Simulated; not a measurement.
The calculation used DFT PBE, scalar-relativistic, plane waves, PAW. All cells share a 420 eV cutoff and Γ-centred k meshes spaced at most about 0.3 Å⁻¹ (about 0.25 or finer for metals, 2π included). No spin polarisation.

All energies are static (0 K, no zero-point motion).

Question: Which of these relaxed structures of Ca5SiN2 is the lowest in energy?
A. Space group I4/mcm (No. 140), tetragonal, a = 7.014 Å, c = 13.190 Å. Around Ca on a site of symmetry m lie 1 N at 2.34 Å, 2 N at 2.79 Å, 4 Ca at 3.09–3.18 Å and 2 Si at 3.15 Å; Ca on a site of symmetry 4/m is surrounded by 4 N at 2.61 Å, 8 Ca at 3.09 Å and 2 Si at 3.30 Å; Si has 10 Ca at 3.15–3.30 Å; N is surrounded by 2 Ca at 2.34 Å, 2 Ca at 2.61 Å and 4 Ca at 2.79 Å.
B. Space group Cmmm (No. 65), orthorhombic, a = 4.893 Å, b = 14.635 Å, c = 4.871 Å. Around Ca on a site of symmetry mmm lie 2 N at 2.41 Å, 4 Ca at 3.17 Å and 4 Si at 3.45 Å; Ca on a site of symmetry m2m has 3 N at 2.42–2.45 Å, 8 Ca at 3.40–3.48 Å and 2 Si at 3.48 Å; Si has 4 Ca at 3.17 Å and 8 Ca at 3.45–3.48 Å; N has 6 Ca at 2.41–2.47 Å; 1 more site not described.
C. Space group I4/mmm (No. 139), tetragonal, a = 4.776 Å, c = 15.555 Å. Around Ca on a site of symmetry 4/mmm lie 2 N at 2.44 Å, 8 Ca at 3.25 Å and 4 Si at 3.38 Å; Ca on a site of symmetry 2mm is surrounded by 2 N at 2.40 Å, 2 Si at 3.25 Å and 7 Ca at 3.25–3.38 Å; around Si lie 12 Ca at 3.25–3.38 Å; N is surrounded by 5 Ca at 2.40–2.44 Å.

Answer: B. The next of these, A, lies 68 meV/atom higher. Counting Ca or Si atoms around N (for each partner element, those within 1.25 times its shortest distance or 1.15 times the sum of covalent radii, where it is the nearest in units of that sum or under 1.3): B has N 6; A has N 8; C has N 5. All come from invented guesses.

A magnetic state wasn't ruled out in cells without spin, among them Cmmm. Cells relaxed within their symmetry can be saddle points. Some structure types and database cells were kept out of the candidates from the start, so a known form may be missing.
